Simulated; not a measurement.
Mg started in the widest void in wurtzite GaN, 97 atoms, charge +2

Theory: DFT, PBEsol, PAW, plane waves.

Command:

```sh
dft run in.yaml --threads 8 --pin off --max-ram 118750MiB --runs-dir r --events-out ev --progress --plain --backend cuda --devices 0, --max-vram 170GiB
```

The input less its lattice and atoms:

```yaml
crystal:
  symmetry: { detect: false }
kpoints:
  mp_grid: { grid: [1, 1, 1], shift: [0.25, 0.25, 0.25] }
hamiltonian:
  xc: pbesol
total_charge: 2
scf:
  occupations: { method: fermi_dirac, width: 0.01 }
relax:
  f_tol: 0.03
  max_steps: 80
  escape_saddle: false
  adjacent_minimum: "off"
output:
  forces: true
  eigenvalues: true
  populations: true
  charged_corrections: { epsilon: 9.5 }
```

Start:

```xyz
97
Lattice="9.5482 0.0000 0.0000 0.0000 11.0254 0.0000 0.0000 0.0000 10.3712" Properties=species:S:1:pos:R:3 pbc="T T T"
Ga    1.5918    0.9537    2.6081
Ga    1.5903    0.9597    7.7627
Ga    9.5154    3.6864    2.5839
Ga    0.0155    3.6611    7.7892
Ga    4.7962    0.9010    2.5995
Ga    4.7736    0.9454    7.7812
Ga    3.1950    3.6904    2.5788
Ga    3.1877    3.6933    7.7634
Ga    1.6197    6.4499    2.5798
Ga    1.5931    6.4342    7.7921
Ga    0.0048    9.1733    2.6000
Ga    9.5474    9.1947    7.7362
Ga    7.9588    0.9404    2.5892
Ga    7.9329    0.9301    7.7654
Ga    6.3613    3.6617    2.6362
Ga    6.3783    3.6647    7.7248
Ga    4.7367    6.4539    2.5674
Ga    4.7676    6.4247    7.7941
Ga    3.1737    9.2112    2.5566
Ga    3.1803    9.2095    7.7876
Ga    7.9597    6.4300    2.5561
Ga    7.9414    6.4407    7.7735
Ga    6.3822    9.1845    2.5942
Ga    6.3572    9.2453    7.7304
Ga    9.5159    1.8301    5.1512
Ga    0.0072    1.8537    0.0247
Ga    3.2000    1.8376    5.1970
Ga    3.1635    1.8403    0.0122
Ga    1.6403    4.6435    5.2018
Ga    1.6037    4.6014    0.0095
Ga    0.0379    7.3606    5.2038
Ga    9.5462    7.3527   10.3657
Ga    6.3870    1.8176    5.1294
Ga    6.3455    1.8636   10.3449
Ga    4.7448    4.5556    5.1830
Ga    4.7983    4.6047    0.0020
Ga    3.2043    7.3525    5.1654
Ga    3.1769    7.3447   10.3537
Ga    1.6119   10.1287    5.1583
Ga    1.5950   10.1110   10.3426
Ga    7.9157    4.5769    5.1763
Ga    7.9717    4.5755   10.3675
Ga    6.3872    7.3595    5.1436
Ga    6.3505    7.3208   10.3621
Ga    4.7462   10.1234    5.2165
Ga    4.7420   10.1139   10.3677
Ga    7.9516   10.1119    5.1647
Ga    7.9325   10.1001    0.0027
N     9.5334    1.8252    1.9208
N     9.5267    1.8448    7.1694
N     3.2149    1.8560    1.9196
N     3.1743    1.8195    7.1233
N     1.5928    4.5895    1.9789
N     1.6182    4.5805    7.1277
N     9.5230    7.3116    1.9301
N     9.5399    7.3632    7.1419
N     6.3363    1.8642    1.9568
N     6.3759    1.8506    7.1011
N     4.7803    4.5654    1.9697
N     4.7519    4.5780    7.1127
N     3.2070    7.3168    1.9393
N     3.1817    7.3269    7.1360
N     1.6106   10.1055    1.9787
N     1.5732   10.0843    7.1189
N     7.9625    4.5906    1.9623
N     7.9499    4.6266    7.1359
N     6.3468    7.3023    1.9545
N     6.3615    7.3363    7.1551
N     4.7520   10.0669    1.9532
N     4.7595   10.1026    7.1268
N     7.9721   10.0521    1.9622
N     7.9750   10.1103    7.1436
N     1.5887    0.9091    4.4855
N     1.6011    0.9287    9.7247
N     9.5372    3.6930    4.5677
N     0.0044    3.6792    9.7340
N     4.7893    0.9533    4.5051
N     4.7678    0.9077    9.7416
N     3.2034    3.6956    4.5692
N     3.1591    3.6652    9.7567
N     1.5967    6.4209    4.5345
N     1.5633    6.4219    9.7721
N     0.0079    9.1697    4.5095
N     0.0017    9.1867    9.7514
N     7.9666    0.8918    4.5328
N     7.9548    0.9236    9.7394
N     6.3421    3.7038    4.5717
N     6.3577    3.7051    9.6922
N     4.7901    6.4679    4.6063
N     4.7792    6.4187    9.7436
N     3.1583    9.1928    4.5817
N     3.1728    9.1836    9.7348
N     7.9643    6.4489    4.5307
N     7.9481    6.4272    9.7196
N     6.3443    9.1893    4.5318
N     6.3588    9.1792    9.7549
Mg    6.3881    5.5456    6.1499
```

Steps:

```csv
step,energy less the first (eV),largest force component (eV/Å)
start,0.000,6.563
1,-3.676,2.227
2,-4.330,0.323
3,-4.367,0.082
4,-4.368,0.031
5,-4.369,0.005
```

End:

```
Ga N Mg
1.0
     9.54824    0.00000    0.00000
     0.00000   11.02535    0.00000
     0.00000    0.00000   10.37124
Ga N Mg
48 48 1
Direct
  0.16650 0.08178 0.24800
  0.16651 0.08395 0.74947
  0.00327 0.33124 0.24327
  0.99988 0.33295 0.74976
  0.49898 0.08399 0.24898
  0.49900 0.08199 0.75016
  0.32974 0.33125 0.24331
  0.33311 0.33293 0.74974
  0.16650 0.58328 0.25026
  0.16652 0.58401 0.75132
  0.99977 0.83382 0.24977
  0.00121 0.83518 0.75070
  0.83402 0.08398 0.24898
  0.83400 0.08200 0.75016
  0.66650 0.33318 0.24971
  0.66650 0.32356 0.75855
  0.49986 0.58359 0.25042
  0.49047 0.58869 0.75913
  0.33326 0.83381 0.24977
  0.33182 0.83515 0.75069
  0.83315 0.58361 0.25043
  0.84257 0.58871 0.75916
  0.66651 0.83814 0.24416
  0.66652 0.83418 0.75023
  0.00295 0.16247 0.49959
  0.00013 0.16595 0.99799
  0.33019 0.16249 0.49958
  0.33302 0.16596 0.99800
  0.16654 0.41780 0.50056
  0.16658 0.41745 0.99733
  0.99956 0.66694 0.50093
  0.00143 0.66806 0.00293
  0.66657 0.16698 0.50039
  0.66657 0.16474 0.00199
  0.48118 0.40633 0.48621
  0.49912 0.41634 0.00216
  0.33358 0.66690 0.50091
  0.33171 0.66805 0.00294
  0.16659 0.91401 0.49949
  0.16658 0.91702 0.99981
  0.85196 0.40631 0.48616
  0.83401 0.41634 0.00218
  0.66655 0.68773 0.48638
  0.66656 0.66800 0.00273
  0.49672 0.92112 0.49999
  0.49905 0.91705 0.99880
  0.83642 0.92111 0.49999
  0.83410 0.91706 0.99881
  0.00059 0.16548 0.18574
  0.99936 0.16728 0.68717
  0.33251 0.16550 0.18576
  0.33374 0.16727 0.68715
  0.16657 0.41800 0.18488
  0.16655 0.41724 0.68795
  0.99956 0.66651 0.19069
  0.00204 0.66831 0.68872
  0.66655 0.16708 0.18979
  0.66654 0.16397 0.68814
  0.49928 0.41646 0.19084
  0.50246 0.41821 0.68508
  0.33356 0.66650 0.19070
  0.33105 0.66829 0.68870
  0.16657 0.91554 0.18774
  0.16656 0.91774 0.68736
  0.83384 0.41647 0.19087
  0.83069 0.41820 0.68505
  0.66656 0.66803 0.19147
  0.66657 0.66468 0.68539
  0.49854 0.91792 0.18662
  0.49979 0.91576 0.68760
  0.83458 0.91791 0.18662
  0.83333 0.91578 0.68761
  0.16648 0.07926 0.43641
  0.16648 0.08323 0.93676
  0.01031 0.32716 0.43196
  0.99895 0.33380 0.93710
  0.49930 0.08637 0.43744
  0.50015 0.08352 0.93750
  0.32268 0.32720 0.43202
  0.33400 0.33379 0.93708
  0.16645 0.58315 0.43892
  0.16648 0.58429 0.93870
  0.99839 0.83238 0.43818
  0.00007 0.83322 0.93826
  0.83365 0.08636 0.43744
  0.83280 0.08352 0.93751
  0.66648 0.33764 0.44221
  0.66648 0.33294 0.94225
  0.50430 0.58122 0.44293
  0.49942 0.58378 0.94277
  0.33458 0.83236 0.43817
  0.33290 0.83321 0.93826
  0.82863 0.58126 0.44297
  0.83354 0.58377 0.94278
  0.66649 0.84654 0.43277
  0.66648 0.83290 0.93788
  0.66660 0.50104 0.59533
```

The calculation finished and met its thresholds.

Time: 6.6 s of wall time on one NVIDIA GB200 with 8 processor threads, on a host shared with other runs; peak host memory 2 GiB.

How much energy did the relaxation gain, and which atom moved most?

4.37 eV in 5 steps, from a start with small random displacements (neighbours that lie too close to an added atom are first pushed off); atom 41 (Ga) moved 0.27 Å, the median atom 0.04 Å (drift of the whole cell removed).

The one k point has no symmetry partners, which can distort the end along one axis.
